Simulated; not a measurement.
Computed with an electronic-structure code, DFT PBE, scalar-relativistic, plane waves, PAW. Settings: cutoff 420 eV, Γ-centred meshes spaced at most about 0.3 Å⁻¹, and about 0.25 Å⁻¹ or finer for metals (2π included), Gaussian smearing. No spin polarisation.

All energies are static (0 K, no zero-point motion).

Compare these two cells of LiBeS₃, each relaxed at this level.

A.

```
Li Be S
1.0
     4.42494    0.00000    0.00000
     0.00000    4.42494    0.00000
     0.00000    0.00000    4.32327
Li Be S
1 1 3
Direct
  0.00000 0.00000 0.00000
  0.50000 0.50000 0.50000
  0.50000 0.50000 0.00000
  0.00000 0.50000 0.69896
  0.50000 0.00000 0.30104
```

B.

```
Li Be S
1.0
     4.61380    0.00000    0.00000
     0.00000    4.61380    0.00000
     0.00000    0.00000    4.20331
Li Be S
1 1 3
Direct
  0.50000 0.50000 0.27711
  0.00000 0.00000 0.99562
  0.00000 0.50000 0.09386
  0.50000 0.00000 0.09386
  0.00000 0.00000 0.50429
```

**Question.** Which would you expect to be lower, and how large is the difference?

**Answer.** A is lower, by 59 meV/atom. A has space group P-4m2 (No. 115), 16.9 Å³/atom and no gap on its mesh; B has space group P4mm (No. 99), 17.9 Å³/atom and no gap. Counting S atoms around Be and Li (those within 1.25 times the shortest such distance or 1.15 times the sum of covalent radii; a plus sign parts nearer from farther groups), A has Li 4+4, Be 2+4 and B has Li 4, Be 2+4. The denser one is the lower, and pressure would at first widen the difference. Both come from invented guesses. The lowest form computed isn't among them: it has space group P4mm (No. 99), 19.4 Å³/atom and lies 297 meV/atom below the best shown.

In P-4m2, P4mm an odd number of electrons in the primitive cell allows no gap without spin; a larger cell or a magnetic state could open one. Cells relaxed within their symmetry can be saddle points. Some structure types and database cells were kept out of the candidates from the start, so a known form may be missing.
